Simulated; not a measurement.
Method: DFT PBE, scalar-relativistic, plane waves, PAW. All cells share a 420 eV cutoff and Γ-centred k meshes spaced at most about 0.3 Å⁻¹ (about 0.25 or finer for metals, 2π included). Spin is collinear in cells that carry moments; the others ran without spin or lost their moments.

All energies are static (0 K, no zero-point motion).

Question: Which of these relaxed structures of TiInSe3 is the lowest in energy?
A.
(parallel moments up to 0.9 μB)
Space group P-6m2 (No. 187). a = 4.218 Å, b = 4.218 Å, c = 8.645 Å, α = 90.00°, β = 90.00°, γ = 120.00°
| atom | site | symmetry | x | y | z |
| --- | --- | --- | --- | --- | --- |
| Ti | 1a | -6m2 | 0.0000 | 0.0000 | 0.0000 |
| In | 1f | -6m2 | 0.6667 | 0.3333 | 0.5000 |
| Se | 2h | 3m. | 0.3333 | 0.6667 | 0.8309 |
| Se | 1b | -6m2 | 0.0000 | 0.0000 | 0.5000 |

B.
(parallel moments up to 1.9 μB, with smaller opposite ones on Se)
Space group Pm-3m (No. 221). a = 5.212 Å, b = 5.212 Å, c = 5.212 Å, α = 90.00°, β = 90.00°, γ = 90.00°
| atom | site | symmetry | x | y | z |
| --- | --- | --- | --- | --- | --- |
| Ti | 1b | m-3m | 0.5000 | 0.5000 | 0.5000 |
| In | 1a | m-3m | 0.0000 | 0.0000 | 0.0000 |
| Se | 3d | 4/mm.m | 0.0000 | 0.5000 | 0.0000 |

C.
(no moments)
Space group Pm-3m (No. 221). a = 5.024 Å, b = 5.024 Å, c = 5.024 Å, α = 90.00°, β = 90.00°, γ = 90.00°
| atom | site | symmetry | x | y | z |
| --- | --- | --- | --- | --- | --- |
| Ti | 1b | m-3m | 0.5000 | 0.5000 | 0.5000 |
| In | 1a | m-3m | 0.0000 | 0.0000 | 0.0000 |
| Se | 3c | 4/mm.m | 0.0000 | 0.5000 | 0.5000 |

Answer: C. The next of these, A, lies 0.32 eV/atom higher. Forms: C cubic perovskite type, Pm-3m; A P-6m2; B cubic perovskite type, Pm-3m. Counting Se atoms around In and Ti (those within 1.25 times the shortest such distance or 1.15 times the sum of covalent radii; the shortest distance is added where it is long for a bond): C has Ti 6, In 12 from 3.6 Å; A has Ti 6, In 3; B has Ti 12 from 3.7 Å, In 6. All come from invented guesses.

Weakly bound directions are ill-defined at this level, which has no dispersion term (P-6m2), and this can change margins and order among such cells. In Pm-3m at 25.4 Å³/atom an odd number of electrons in the primitive cell allows no gap without spin; a larger cell or a magnetic state could open one. The magnetic state reached may not be the lowest. Cells relaxed within their symmetry can be saddle points. Some structure types and database cells were kept out of the candidates from the start, so a known form may be missing.
